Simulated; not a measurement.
Slab of diamond Sn (100), 2 layers

The slab is cut from the diamond crystal, which needn't be the stable phase, as relaxed on PAW files (35.39 Å³/atom), with 16 Å of vacuum and a dipole correction:

```
CELL_PARAMETERS angstrom
4.64316 0.00000 0.00000
0.00000 4.64316 0.00000
0.00000 0.00000 17.64160
ATOMIC_POSITIONS crystal
Sn 0.75000 0.00000 0.45347
Sn 0.25000 0.00000 0.54653
```

Computed with an electronic-structure code; functional r²SCAN, scalar-relativistic. Settings: a Γ-centred 7×7×1 k mesh, Fermi–Dirac smearing of 0.02 eV, no spin polarisation. Methods: LAPW: all electrons, basis error target 1 meV/atom; PAW: frozen-core files, cutoff 500 eV.

The bulk energy comes from a cell in the slab's orientation on a 7×7×5 mesh. The surface energy is (E(slab) − N·E(bulk))/2A at zero smearing, the mean of both faces; thin slabs carry quantum-size effects.

Spin–orbit coupling is left out, which matters for the heavy atoms. The PAW files were made under PBE. Real surfaces of this kind reconstruct, which a 1×1 cell forbids.

Q: As cut, the LAPW slab lies 2.283 eV above 2 atoms of bulk. What surface energy is that?

A: Over two faces of 21.56 Å² it is 53.0 meV/Å², and times 16.02 J/m² per eV/Å² that gives γ = 0.848 J/m².

Q: What do relaxation and the other method give, and what work function comes out?

A: 

```csv
method,γ as cut (J/m²),γ relaxed (J/m²),Φ as cut (eV),Φ relaxed (eV)
LAPW,0.848,0.826,4.20,4.24
PAW,0.849,0.826,4.20,4.24
```

Q: How do the spacings between the planes relax?

A: From the bottom face up: d12 -9.9 % of 1.642 Å.

Q: What changes if relativity is switched off, at the same positions?

A: LAPW then gives: no gap, work function 4.44 eV.

Q: A field of 0.1 V/Å is applied along the normal, atoms held. What follows?

A: LAPW finds an induced dipole of 0.0482 e·Å a cell (PAW 0.0481), that is 4.05 Å for 4πα over the area, against 1.48 Å between the outer atoms.

Cost: 9 timed runs behind this (inputs of 2 to 4 atoms) needed 18 s to 2.9 min of wall time each (median 73 s), on one thread of Arm Neoverse V2. Launch command: `dft run input.yaml --threads 1 --pin off --max-ram 3584MiB --backend cpu --events-out ev --progress --plain --runs-dir out`. The hosts were shared with other jobs. The program was a development build.
